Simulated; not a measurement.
**Structures of Hg3Pt: which is lowest?**

Plane-wave DFT with scalar-relativistic PAW potentials, cutoff 420 eV, Γ-centred meshes chosen by cell and gap, Gaussian smearing with energies taken to zero width. Every cell was relaxed (cell and atoms) in a run of its own, within the symmetry of its start. Functional: PBE.

Relaxed structures (starts from databases or built by putting these elements on another compound's sites):
A. Pm-3m, 4 atoms in the computed cell, a = 4.324 Å; sites (symmetry × multiplicity) Hg 4/mm.m × 3, Pt m-3m × 1; start: built
B. Fm-3m, 4 atoms in the computed cell, a = 6.880 Å; sites (symmetry × multiplicity) Hg -43m × 8 + m-3m × 4, Pt m-3m × 4; start: built

Rank them by energy. Could pressure change the order?

| structure | group | E − E(lowest) (meV/atom) | V (Å³/atom) | gap on mesh (eV) |
| --- | --- | --- | --- | --- |
| A | Pm-3m | 0.0 | 20.22 | 0.00 |
| B | Fm-3m | 32 | 20.36 | 0.00 |

A is lowest, 32 meV/atom under B. The lowest is also the densest of these, so pressure wouldn't bring one of the others in at first order. Other structures may lie lower than all of these, and vibrations aren't counted.

Spin-orbit coupling is left out, which matters for the bands of heavy elements.

Two timed runs behind this (PBE cell relaxation; inputs of 4 atoms) took 31 s of wall time each, on one thread of Intel Xeon 6975P-C (Granite Rapids). Launch command: `dft run input.yaml --threads 1 --pin off --max-ram 2560MiB --backend cpu --events-out ev --progress --plain --runs-dir out`. The hosts were shared with other jobs. The program was a development build.
